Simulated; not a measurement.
## La$_{2}$SbO$_{2}$: input and output

Input file of the program:

```yaml
crystal:
  lattice:
    - [0.0, 4.037182, 0.0]
    - [4.037182, 0.0, 0.0]
    - [2.018591, 2.018591, -6.891486]
  atoms:
    - { symbol: Sb, position: [0.0, 0.0, 0.0] }
    - { symbol: O, position: [0.25, 0.75, 0.5] }
    - { symbol: O, position: [0.75, 0.25, 0.5] }
    - { symbol: La, position: [0.344, 0.344, 0.312] }
    - { symbol: La, position: [0.656, 0.656, 0.688] }
  symmetry: { tolerance: 0.0003 }
kpoints:
  mp_grid: { grid: [9, 9, 9], shift: [0, 0, 0] }
  band_path:
    path:
      - [0.0, 0.0, 0.0]
      - [0.5, 0.5, 0.5]
      - [0.5, 0.5, 0.25]
      - [0.0, 0.5, 0.0]
      - [0.0, 0.0, 0.0]
      - [0.0, 0.0, -0.5]
      - [0.0, 0.45710162, -0.27144919]
      - [0.0, 0.54289838, 0.27144919]
      - [0.0, 0.0, 0.0]
      - [0.5, 0.5, 0.5]
      - [0.45710162, 0.54289838, 0.5]
    npoints: 6
magnetization:
  spin_polarized: false
scf:
  occupations: { method: fermi_dirac }
  lower_state_search: "off"
  max_iter: 200
hamiltonian:
  pseudopotentials: { kind: paw }
  xc: pbe
basis:
  ecutwfc: 420
  fft_grid_basis: typed
output:
  forces: true
  stress: true
  eigenvalues: true
  bader: true
  populations: true
  elf: true
  write_potential: true
  volumetric_format: npy
  dos:
    e_range: [-12, 8]
    de: 0.05
    projected: { site_lists: { La: [La], O: [O], Sb: [Sb] } }
checkpoint:
  read: saved_state
```

The saved state is an earlier solution for the same cell, perhaps on another mesh. 

Parts of the output:

```
La: projections on atomic orbitals take those of the free atom [Kr 4d10] 4f0 5s2 5p6 5d1 6s2, of charge +0.00 (hamiltonian.pseudopotentials.projection_atoms); the dataset's partial waves leave at most 1.9e-5 of an orbital's norm unspanned inside its sphere
Pseudopotentials: kind: paw
Pseudopotential: Sb, paw, valence charge 15, recommended cutoff 420 eV (normal), Sb.paw
Pseudopotential: O, paw, valence charge 6, recommended cutoff 420 eV (normal), O.paw
Pseudopotential: La, paw, valence charge 11, recommended cutoff 420 eV (normal), La.paw
Functional definition: PBE
  exchange = pbe_x(kappa = kappa, mu = beta*pi^2/3)
  correlation = pbe_c(beta = beta)
Crystal: 5 atoms, lattice volume = 112.323 Å³
Basis set: ecut = 420 eV, 2219 PW (Γ), exchange–correlation on 54×54×100 points (8 copies of the dense FFT grid, shifted against one another)
Bands: 30, of which v1, the nominal top of the filled ones, is band 25 counted from 1 (24 counted from 0)
Symmetry: 16 space group operations
Space group: I4/mmm (ITA 139), of the structure as read, at distance tolerance 1.4e-3 Å
k-points: 75 of 729
Initial density: read from a saved state, or passed on in memory by an earlier SCF of this step, an earlier step, the calling program or the single point that the run made first
Functional: x = pbe(κ = 0.804, μ = 0.2195), c = pbe(β = 0.0667)
SCF iter   1: F=—  Δρ=6.29e-4  dr2=2.60e-4
SCF iter   2: F=—  Δρ=3.68e-4  dr2=1.20e-4
SCF iter   3: F=—  Δρ=7.64e-5  dr2=3.30e-6
SCF iter   4: F=—  Δρ=4.23e-5  dr2=1.20e-6
SCF iter   5: F=—  Δρ=1.15e-5  dr2=1.22e-7
SCF iter   6: F=-20127.9660 eV  Δρ=3.56e-6  dr2=1.54e-8
Free energy (F): -20127.9660 eV
Harris-Foulkes:  -20127.9660 eV  (|F-HF|=1.02e-8)
Internal energy: -20127.9173 eV  (E = F + TS)
E sigma→0 (E₀):  -20127.9417 eV
Entropy (-TS):   -0.0487 eV (-9.749 meV/atom)
Fermi energy:    10.1891 eV
--- Per-component energies (eV) ---
  E_band       = -219.9222
  E_kinetic    = 942.1107
  E_local      = -3041.8800  (includes V_loc(G=0)·N_el)
  E_nonlocal   = 651.2529
  E_hartree    = 1253.0525
  E_xc         = -566.0689
  E_vxc        = -581.4811  (∫ρ·V_xc dr)
  E_paw        = -15726.2846  (= ΣΔE_a)
  E_vpaw       = -696.0356  (= ΣTr[D̂ρ^β])
  E_aug_tail   = 0.0048  (compensation charges beyond the density's cutoff)
  E_ewald      = -3640.1048
  E_smearing   = -0.0487  (= −TS)
--- Forces (eV/Å), atoms counted from 1 ---
  atom   1  Sb     0.0000     0.0000     0.0000
  atom   2  O      0.0000     0.0000     0.0000
  atom   3  O      0.0000     0.0000     0.0000
  atom   4  La     0.0000     0.0000    -1.4279
  atom   5  La     0.0000     0.0000     1.4279
--- Stress (GPa, compression-positive) ---
       -0.4234       0.0000       0.0000
        0.0000      -0.4234       0.0000
        0.0000       0.0000      -0.0304
  P = ⅓ Tr σ = -0.2924 GPa (-2.924 kbar)
--- Löwdin populations: 5 sites ---
  site symbol       q [e]
     0     Sb     15.3381
     1      O      6.4980
     2      O      6.4980
     3     La     10.2924
     4     La     10.2924
  spilling = 0.0017 (of n_electrons = 49.0000)
```

Origin: a known structure type with other elements, at an estimated volume, so it need not be a known compound. Caveats: odd electron count without spin polarisation, so a magnetic state may lie lower; f levels without a U or exact exchange are poorly placed.

Cost: the run behind this (5 atoms in its input) took 33 s of wall time on one thread (processor not recorded). The program was a development build.
